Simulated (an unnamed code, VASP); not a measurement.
One calculation of Fe, two programs

```xyz
2
Lattice="0.0000 2.4034 2.4034 2.4034 0.0000 2.4034 2.4034 2.4034 0.0000" Properties=species:S:1:pos:R:3 pbc="T T T"
Fe    0.6008    0.6008    0.6008
Fe    4.2059    4.2059    4.2059
```

Alike in both runs: functional PBEsol; k mesh 11 × 11 × 11; occupations fermi-dirac, width 0.1 eV; no spin polarisation.

The unnamed code relaxed the structure, and its values are those at the end. VASP's run is a single point on that final structure, the one shown.

|  | VASP | unnamed code |
| --- | --- | --- |
| version | VASP 6.6.1 | unnamed code |
| potentials or method | VASP PAW PBE potentials, release 64 (Fe) | plane waves (420 eV) with PAW, scalar-relativistic |
| plane-wave cutoff (eV) | 520 | 420 |
| valence electrons in the cell | 16 | 32 |

```csv
,VASP,unnamed code,unnamed code less VASP
pressure (GPa),-1.7,0.0,+1.69
```

The functional is the same, so the differences come from potentials, cutoffs and numerics. The two sets of potentials don't hold the same shells in valence. The unnamed code warned: «pseudo_functional_mismatch».

Caveats: the PAW data sets were made with another functional, which shifts forces and pressure a little (VASP); the run has no spin polarisation. Spin polarisation is off, so any magnetic state and its effect on volume and gap are missing.

Run times:

- unnamed code: 5.7 s of wall time on 2 threads of an Intel Xeon Platinum 8375C (Ice Lake).

Each run was timed once on a shared host, so it is rough. The unnamed code's time covers its whole relaxation, of 5 steps. The unnamed code was a development build. These times show the scale of the cost.
